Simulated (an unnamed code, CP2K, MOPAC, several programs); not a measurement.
Energy against volume for BaO, NiAs type, at fixed shape and fractional coordinates, computed by several methods (PBE and r2SCAN, where shown, with plane waves in the unnamed code); the cell shown is that of r2SCAN. With free coordinates or axes held, a curve is too stiff, and on another method's shape its minimum isn't the method's own volume. It is hexagonal, P6_3/mmc (No. 194); conventional cell a = 3.811 Å, c = 6.727 Å, 21.15 Å³ an atom. Ba is surrounded by 6 O at 2.77 Å; O is surrounded by 6 Ba at 2.77 Å. Values at 0 K without nuclear motion; spin polarisation is off, and the phase may be a hypothetical one. Energies count from each curve's lowest point; fits are third-order Birch-Murnaghan.

```cif
data_structure
_symmetry_space_group_name_H-M 'P6_3/mmc'
_symmetry_Int_Tables_number 194
_cell_length_a 3.8111
_cell_length_b 3.8111
_cell_length_c 6.7273
_cell_angle_alpha 90.000
_cell_angle_beta 90.000
_cell_angle_gamma 120.000
_cell_volume 84.62
loop_
_atom_site_label
_atom_site_type_symbol
_atom_site_symmetry_multiplicity
_atom_site_Wyckoff_symbol
_atom_site_fract_x
_atom_site_fract_y
_atom_site_fract_z
_atom_site_occupancy
Ba1 Ba 2 a 0.00000 0.00000 0.00000 1
O1 O 2 c 0.33333 0.66667 0.25000 1
```

Q: r2SCAN, on the shape of its own relaxed cell, gives
```
V (Å³/atom)  E (meV/atom)
     19.885         19.60
     20.520          4.63
     21.155          0.00
     21.789          4.14
     22.424         15.73
```
What equilibrium volume and bulk modulus follow?

A: V₀ = 21.16 Å³ an atom and B₀ = 74 GPa.

PM7 (MOPAC), on the shape of the cell shown, as a cluster of 72 atoms at the zone centre:

| V (Å³/atom) | E (meV/atom) |
| --- | --- |
| 18.616 | 712.38 |
| 19.885 | 347.33 |
| 21.155 | 153.11 |
| 22.424 | 41.14 |
| 23.693 | 0.00 |

The lowest point is an end point, so the minimum isn't bracketed.

Q: PBE, on the shape of its own relaxed cell, gives
```tsv
V (Å³/atom)	E (meV/atom)
20.226	18.16
20.871	4.36
21.517	0.00
22.162	3.77
22.808	14.31
```
What equilibrium volume and bulk modulus follow?

A: V₀ = 21.52 Å³ an atom and B₀ = 66 GPa.

light PBE (260 eV, its own mesh), on the shape of the cell shown:
```csv
V (Å³/atom),E (meV/atom)
19.462,65.23
20.309,13.79
21.155,8.52
22.001,0.00
22.847,16.38
23.693,37.46
```
The points scatter about a smooth fit, as a low cutoff and a light mesh can make them, so no fit is quoted.

Q: PBE/DZVP (CP2K), on the shape of the cell shown, gives
```
V (Å³/atom)  E (meV/atom)
     18.616        182.88
     19.885         71.98
     21.155         15.31
     22.424          0.00
     23.693         14.23
```
What equilibrium volume and bulk modulus follow?

A: V₀ = 22.39 Å³ an atom and B₀ = 67 GPa.

Wall times, where recorded: PBE single point in the unnamed code (11 runs, 4 atoms), 0.59 to 1.7 s each on 2 threads; r2SCAN single point in the unnamed code (5 runs, 4 atoms), 3.9 to 4.9 s each on 2 threads. They ran on Arm Neoverse V1. The hosts were shared, and the unnamed code was a development build.
